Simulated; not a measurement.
Computed with DFT PBE, scalar-relativistic, plane waves, PAW. All cells share a 420 eV cutoff and Γ-centred k meshes spaced at most about 0.3 Å⁻¹ (about 0.25 or finer for metals, 2π included). No spin polarisation.

These are static total energies at zero pressure.

Task: Order these relaxed structures of Zr3CuO4 by energy, lowest first, with the energy over the lowest of them.
A.

```cif
data_structure
_symmetry_space_group_name_H-M 'Pmmm'
_symmetry_Int_Tables_number 47
_cell_length_a 2.9517
_cell_length_b 3.0291
_cell_length_c 11.2227
_cell_angle_alpha 90.000
_cell_angle_beta 90.000
_cell_angle_gamma 90.000
_cell_volume 100.34
loop_
_atom_site_label
_atom_site_type_symbol
_atom_site_symmetry_multiplicity
_atom_site_Wyckoff_symbol
_atom_site_fract_x
_atom_site_fract_y
_atom_site_fract_z
_atom_site_occupancy
Zr1 Zr 2 q 0.00000 0.00000 0.73722 1
Zr2 Zr 1 e 0.00000 0.50000 0.00000 1
Cu1 Cu 1 h 0.50000 0.50000 0.50000 1
O1 O 2 s 0.50000 0.00000 0.10647 1
O2 O 2 t 0.50000 0.50000 0.30102 1
```

B.

```cif
data_structure
_symmetry_space_group_name_H-M 'I4/mmm'
_symmetry_Int_Tables_number 139
_cell_length_a 6.6979
_cell_length_b 6.6979
_cell_length_c 6.3957
_cell_angle_alpha 90.000
_cell_angle_beta 90.000
_cell_angle_gamma 90.000
_cell_volume 286.92
loop_
_atom_site_label
_atom_site_type_symbol
_atom_site_symmetry_multiplicity
_atom_site_Wyckoff_symbol
_atom_site_fract_x
_atom_site_fract_y
_atom_site_fract_z
_atom_site_occupancy
Zr1 Zr 4 d 0.00000 0.50000 0.25000 1
Zr2 Zr 2 a 0.00000 0.00000 0.00000 1
Cu1 Cu 2 b 0.00000 0.00000 0.50000 1
O1 O 8 i 0.30783 0.00000 0.00000 1
```

C.

```cif
data_structure
_symmetry_space_group_name_H-M 'P4/mmm'
_symmetry_Int_Tables_number 123
_cell_length_a 3.6316
_cell_length_b 3.6316
_cell_length_c 8.0444
_cell_angle_alpha 90.000
_cell_angle_beta 90.000
_cell_angle_gamma 90.000
_cell_volume 106.10
loop_
_atom_site_label
_atom_site_type_symbol
_atom_site_symmetry_multiplicity
_atom_site_Wyckoff_symbol
_atom_site_fract_x
_atom_site_fract_y
_atom_site_fract_z
_atom_site_occupancy
Zr1 Zr 1 a 0.00000 0.00000 0.00000 1
Zr2 Zr 2 h 0.50000 0.50000 0.30425 1
Cu1 Cu 1 b 0.00000 0.00000 0.50000 1
O1 O 4 i 0.50000 0.00000 0.15793 1
```

Result: C (0 meV/atom), A (268 meV/atom), B (313 meV/atom). Forms: C P4/mmm; A Pmmm; B I4/mmm. Counting O atoms around Cu and Zr (those within 1.25 times the shortest such distance or 1.15 times the sum of covalent radii; the shortest distance is added where it is long for a bond; a slash parts the counts of unlike sites): C has Zr 4/8, Cu 8 from 3.3 Å; A has Zr 6/8, Cu 2; B has Zr 4, Cu 16 from 3.6 Å. All come from invented guesses. The lowest form computed is the arrangement of C in a distorted form (P4mm), 5 meV/atom below it.

In such compounds of Cu a zero gap at this level may well be an artefact, since no Hubbard U is applied. In P4/mmm, Pmmm, I4/mmm an odd number of electrons in the primitive cell allows no gap without spin; a larger cell or a magnetic state could open one. A magnetic state wasn't ruled out in cells without spin, among them P4/mmm, Pmmm, I4/mmm. Cells relaxed within their symmetry can be saddle points. Some candidate types were left out of the draw beforehand, so a known form may be missing.
